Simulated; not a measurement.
Method: DFT PBE, scalar-relativistic, plane waves, PAW. All cells share a 420 eV cutoff and Γ-centred k meshes spaced at most about 0.3 Å⁻¹ (about 0.25 or finer for metals, 2π included). No spin polarisation.

All energies are static (0 K, no zero-point motion).

Question: Which of these relaxed structures of Hf3Br is the lowest in energy?
A.

```
Hf Br
1.0
     5.56705    0.00000    0.00000
     0.00000    5.56705    0.00000
     0.00000    0.00000    5.56705
Hf Br
6 2
Direct
  0.00000 0.50000 0.25000
  0.00000 0.50000 0.75000
  0.25000 0.00000 0.50000
  0.75000 0.00000 0.50000
  0.50000 0.75000 0.00000
  0.50000 0.25000 0.00000
  0.00000 0.00000 0.00000
  0.50000 0.50000 0.50000
```

B.

```
Hf Br
1.0
     3.28586    0.00000    0.00000
     0.00000    3.28586    0.00000
     0.00000    0.00000    9.33380
Hf Br
3 1
Direct
  0.50000 0.50000 0.78236
  0.50000 0.50000 0.21764
  0.00000 0.00000 0.00000
  0.50000 0.50000 0.50000
```

Answer: B. The other, A, lies 0.44 eV/atom higher. Forms: B P4/mmm; A Pm-3n. Counting Hf atoms around Br (those within 1.25 times the shortest such distance or 1.15 times the sum of covalent radii): B has Br 2; A has Br 12. Both come from invented guesses. The lowest form computed isn't among them: it has space group P-6m2 (No. 187), 21.9 Å³/atom and lies 30 meV/atom below the best shown.

These runs have no spin–orbit coupling, which can matter for Hf. In P4/mmm an odd number of electrons in the primitive cell allows no gap without spin; a larger cell or a magnetic state could open one. A magnetic state wasn't ruled out in cells without spin, among them P4/mmm. Cells relaxed within their symmetry can be saddle points. Some candidate types were left out of the draw beforehand, so a known form may be missing.
